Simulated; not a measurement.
## Convex hull of Li–V

The calculation used DFT PBE, scalar-relativistic, plane waves, PAW. Settings: cutoff 420 eV, Γ-centred meshes spaced at most about 0.3 Å⁻¹, and about 0.25 Å⁻¹ or finer for metals (2π included), Gaussian smearing. Spin is collinear in cells that carry moments; the others ran without spin or lost their moments.

The zero of energy is the elements' standard structures at the same level; no fitted shifts are applied.

These are static total energies at zero pressure. Another magnetic order may lie lower.

Database cells and invented structures were relaxed alike (other known phases may be missing); the table has the lowest at each composition. The lowest database cell of Li (-0.004) lies slightly below the reference, and the hull starts from that value.

```tsv
phase	lowest structure	reached from	V (Å³/atom)	ΔE_f (eV/atom)	above hull (eV/atom)	gap on mesh (eV)	sum of site moments (μB/atom)
Li3V	Pm-3m (No. 221)	Cu3Au (L1_2) type (Pm-3m)	17.6	0.467	0.469	0.00	0.82
Li2V	I4/mmm (No. 139)	CaC2 type (I4/mmm)	14.9	0.359	0.362	0.00	-
LiV	P4/mmm (No. 123)	CuAu (L1_0) type (P4/mmm)	14.1	0.457	0.458	0.00	-
LiV3	Fm-3m (No. 225)	BiF3 (D0_3) type (Fm-3m)	13.2	0.388	0.389	0.00	-
```

No compound lies below the elements; the nearest is Li2V at 0.359 eV/atom.

Li2V in this cell would release 0.36 eV/atom by parting into 66.7 % Li + 33.3 % V (shares of atoms). LiV3 in this cell would release 0.39 eV/atom by parting into 25.0 % Li + 75.0 % V (shares of atoms). LiV in this cell would release 0.46 eV/atom by parting into 50.0 % Li + 50.0 % V (shares of atoms). Some structure types and database cells were kept out of the candidates from the start, so a known form may be missing.
